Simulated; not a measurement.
The cell is KRbF₂, ordered on the rocksalt lattice (R-3m) with 4 atoms a cell; cell and atoms were relaxed with r2SCAN. The symmetry is R-3m (No. 166, trigonal); a = 3.866 Å, c = 19.036 Å in the conventional setting, 20.53 Å³ an atom. Around K lie 6 F at 2.69 Å; around Rb lie 6 F at 2.79 Å; around F lie 3 K at 2.69 Å and 3 Rb at 2.79 Å.

4 runs of a plane-wave code on this cell differ in the functional (and in the settings that go with it). Levels are in eV from each run's valence top; v1 is the last filled band, c1 the first empty one.

Run A, mean stress +0.8 GPa (compression positive):
```tsv
point	v2	v1	c1	c2
Γ	-0.03	-0.01	8.73	11.34
T	-0.21	-0.21	9.95	10.60
H₂	-0.11	-0.07	11.61	12.02
L	-0.15	-0.08	10.94	12.17
S₀	-0.10	-0.06	11.65	12.17
F	-0.02	0.00	10.40	11.67
```

Run B, mean stress 0.0 GPa (compression positive):
```tsv
point	v2	v1	c1	c2
Γ	-0.02	0.00	6.65	9.11
T	-0.19	-0.19	7.84	8.45
H₂	-0.11	-0.08	9.34	9.74
L	-0.14	-0.08	8.71	9.83
S₀	-0.11	-0.06	9.39	9.88
F	-0.01	0.00	8.16	9.38
```

Run C, mean stress +1.8 GPa (compression positive):
```tsv
point	v2	v1	c1	c2
Γ	-0.01	0.00	6.00	8.53
T	-0.19	-0.19	7.20	7.81
H₂	-0.11	-0.08	8.79	9.16
L	-0.15	-0.09	8.17	9.25
S₀	-0.11	-0.07	8.84	9.30
F	-0.02	0.00	7.63	8.80
```

Run D, mean stress +0.9 GPa (compression positive):
```tsv
point	v2	v1	c1	c2
Γ	-0.03	-0.01	7.96	10.55
T	-0.21	-0.21	9.17	9.81
H₂	-0.10	-0.07	10.82	11.23
L	-0.15	-0.08	10.15	11.38
S₀	-0.10	-0.05	10.86	11.38
F	-0.02	0.00	9.61	10.87
```

Question: Match the runs to PBE, r2SCAN, HSE06, PBE0.

Answer: A is PBE0, B is r2SCAN, C is PBE, D is HSE06. In order of the gap: PBE 6.00, r2SCAN 6.65, HSE06 7.96, PBE0 8.73 eV. The stress vanishes for r2SCAN, which relaxed the cell.

The cell comes from a prototype generator: it can be a known phase or a hypothetical one. Spin polarisation is off.

The program warns that its thresholds are loose for a hybrid's stress.

Wall-clock times with 4 atoms in the input: PBE band structure, 4.8 s; r2SCAN single point, 11 s; PBE relaxation, 31 s; r2SCAN relaxation, 41 s; HSE06 single point, 3 min; PBE0 single point, 3.1 min. They ran on 2 threads of Arm Neoverse V1. Launch command: `dft run input.yaml --threads 2 --pin off --max-ram 2211MiB --backend cpu --events-out ev --progress --plain --runs-dir out`. This isn't a like-for-like benchmark. The hosts were shared with other jobs. The program was a development build.
